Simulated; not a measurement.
Method: DFT PBE, scalar-relativistic, plane waves, PAW. Cutoff 420 eV, Γ-centred meshes of about 0.25 Å⁻¹ or finer for metals and 0.3 Å⁻¹ for insulators (2π included), Gaussian smearing. No spin polarisation.

Relaxed forms of HfHCl3:

Cell 1.

```
CELL_PARAMETERS angstrom
-1.98371 2.52208 7.57618
1.98371 -2.52208 7.57618
1.98371 2.52208 -7.57618
ATOMIC_POSITIONS crystal
Hf 0.00000 0.00000 0.00000
H 0.00000 0.50000 0.50000
Cl 0.84521 0.84521 0.00000
Cl 0.15479 0.15479 0.00000
Cl 0.50000 0.00000 0.50000
```

Cell 2.

```
CELL_PARAMETERS angstrom
7.39068 0.00000 0.00000
0.00000 8.26446 0.00000
-1.80279 0.00000 5.82948
ATOMIC_POSITIONS crystal
Hf 0.98450 0.88859 0.75246
Hf 0.98450 0.11141 0.25246
H 0.06812 0.93448 0.07822
H 0.06812 0.06552 0.57822
Cl 0.29027 0.79673 0.79743
Cl 0.82155 0.65552 0.79531
Cl 0.78556 0.88159 0.32658
Cl 0.29027 0.20327 0.29743
Cl 0.82155 0.34448 0.29531
Cl 0.78556 0.11841 0.82658
```

Cell 3.

```
CELL_PARAMETERS angstrom
10.41891 0.00000 0.00000
-5.20945 9.02304 0.00000
0.00000 0.00000 3.97578
ATOMIC_POSITIONS crystal
Hf 0.33333 0.66667 0.25000
Hf 0.66667 0.33333 0.75000
H 0.33333 0.66667 0.75000
H 0.66667 0.33333 0.25000
Cl 0.28399 0.42377 0.25000
Cl 0.13979 0.71601 0.25000
Cl 0.57623 0.86021 0.25000
Cl 0.42377 0.13979 0.75000
Cl 0.71601 0.57623 0.75000
Cl 0.86021 0.28399 0.75000
```

Their energies and Kohn–Sham gaps, in order of energy:

```csv
row,ΔE (meV/atom),gap on mesh (eV)
a,0,3.81
b,54,3.37
c,116,1.83
```

Problem. Which row belongs to which cell?

Solution. Row a is cell 2, row b is cell 3, row c is cell 1. Counting Cl or H atoms around Hf (for each partner element, those within 1.25 times its shortest distance or 1.15 times the sum of covalent radii, where it is the nearest in units of that sum or under 1.3; a plus sign parts groups by distance over the sum of covalent radii): cell 1 (Immm, 30.3 Å³/atom) has Hf 6; cell 2 (Pc, 35.6 Å³/atom) has Hf 6; cell 3 (P6_3/m, 37.4 Å³/atom) has Hf 3+2.

Gaps are read on each cell's k mesh and can be smaller between its points; Kohn–Sham gaps at this level usually fall short of measured ones. No dispersion correction is applied, so the spacing and binding between layers, chains or molecules are poorly described (Immm, Pc, P6_3/m), and this can change margins and order among such cells. Spin–orbit coupling, which can matter for Hf, is left out. With hydrogen, zero-point motion can shift such differences by 10 meV/atom or more. With atoms moved at random, cell 2 and cell 3 came back. Cell 1 had no clear such test and can be a saddle point.

Wall times, where recorded: PBE cell relaxation (3 runs, 5 to 10 atoms), 19 to 66 s each on one thread; PBE phonon run, 8.7 min on 3 threads. They ran on Intel Xeon 6975P-C (Granite Rapids). Launch command of the longest: `dft run input.yaml --threads 3 --pin off --max-ram 7680MiB --backend cpu --events-out ev --progress --plain --runs-dir out`. The times give a sense of scale, and aren't a controlled comparison. The hosts were shared with other jobs. The program was a development build.
